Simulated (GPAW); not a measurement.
A run of GPAW 26.7.0 is set up as follows.

File run.py:

```python
from ase.calculators.mixing import SumCalculator
from ase.filters import FrechetCellFilter
from ase.io import read, write
from ase.optimize import BFGS
from dftd3.ase import DFTD3
from gpaw import GPAW, PW

atoms = read('POSCAR')

calc = GPAW(mode=PW(600),
            xc='PBE',
            kpts={'size': (8, 8, 8), 'gamma': True},
            occupations={'name': 'fermi-dirac', 'width': 0.05},
            nbands=19,
            convergence={'density': 1e-05, 'forces': 0.0001},
            maxiter=150,
            txt='gpaw.txt')
atoms.calc = SumCalculator([calc, DFTD3(method='pbe', damping='d3bj')])
opt = BFGS(FrechetCellFilter(atoms), trajectory='relax.traj', logfile='-')
done = opt.run(fmax=0.02, steps=60)
calc.write('gs.gpw')
write('result.traj', atoms)
print('Converged:', done)
print('Cell:', atoms.cell.cellpar().round(4))
print('Volume:', round(atoms.get_volume(), 4))
print(atoms.get_scaled_positions().round(5))
```

POSCAR

```
TiSe
1.0
    3.2035900000      0.0000000000      0.0000000000
    0.0000000000      3.2035900000      0.0000000000
    0.0000000000      0.0000000000      3.2035900000
Ti Se
1 1
Direct
    0.0000000000      0.0000000000      0.0000000000
    0.5000000000      0.5000000000      0.5000000000
```

Potentials or basis: GPAW PAW data sets (gpaw-data 1.2.1), pw.

Run with:

```sh
$ OMP_NUM_THREADS=1 python run.py
```

(1) What does it give for the space group after relaxing (to 0.05 Å)?

(2) Estimate the dispersion energy per atom.

Answers

(1) Pm-3m (No. 221).

(2) -0.609 eV.

Caveat: the real-space grid changes only in steps as the cell moves.

Run time: the PBE+D3(BJ) cell relaxation behind this (2 atoms in its input) took 36 s (wall time) on one thread of Arm Neoverse V2. The host was shared with other jobs.
